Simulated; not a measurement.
# MnHg with and without relativity

```
Mn Hg
1.0
     3.33376    0.00000    0.00000
     0.00000    3.33376    0.00000
     0.00000    0.00000    3.30213
Mn Hg
1 1
Cartesian
  1.6669 1.6669 1.6511
  0.0000 0.0000 0.0000
```

The cell comes from a relaxation on PAW files under the same functional, begun from a database entry that needn't be the ground state.

All-electron LAPW under PBE, with a Γ-centred 13×13×12 k mesh, Fermi–Dirac smearing of 0.05 eV, spin-polarised from start moments Mn1 4 μB. The basis error target is 0.5 meV/atom. The same cell is solved at each level of relativity (Schrödinger's equation, the scalar-relativistic one), and each level may then relax the cell.

The elements are taken as Hg alpha-Hg, Mn AFM fct, each relaxed on PAW files under the same functional and computed by the same method as the compound; zero-point and thermal terms are left out. Formation energies keep the scalar-relativistic cells of compound and elements, so at the other levels neither side is at rest.

Antiferromagnetic order, which Cr and Mn prefer near zero pressure, wasn't tried. Other magnetic orders may lie lower.

Spin–orbit coupling wasn't run.

```json
{"level": "scalar-relativistic", "P at the cell (GPa)": "0.02", "gap (eV)": "0.00", "ΔE(formation) at the fixed cells (eV/atom)": "?", "relaxed V (Å³/atom)": "18.35"}
{"level": "non-relativistic", "P at the cell (GPa)": "8.94", "gap (eV)": "0.00", "ΔE(formation) at the fixed cells (eV/atom)": "?", "relaxed V (Å³/atom)": "20.47"}
```

(1) Fill in "ΔE(formation) at the fixed cells (eV/atom)" for the row "scalar-relativistic".

(2) What belongs in the row "non-relativistic", column "ΔE(formation) at the fixed cells (eV/atom)"?

(3) Does scalar relativity shrink or swell this crystal?

(4) How do the Löwdin populations move when relativity is switched off?

Results:

(1) 0.327.

(2) 0.318.

(3) It shrinks it by 10.4 % in volume against the non-relativistic cell.

(4) Mn 3d 5.72 → 5.86, Hg 6s 1.47 → 1.31, Hg 5d 9.90 → 9.93 electrons an atom. The projections hold only the shells that the free atoms fill, so charge of other character is partly counted to these shells and partly left out.

Cost: 4 timed runs behind this (inputs of 2 atoms) needed 3.6 to 18 min of wall time each, on one thread of Intel Xeon Platinum 8259CL (Skylake/Cascade Lake). Launch command: `dft run input.yaml --threads 1 --pin off --max-ram 3072MiB --backend cpu --events-out ev --progress --plain --runs-dir out`. The hosts were shared, so the times are rough. The program was a development build.
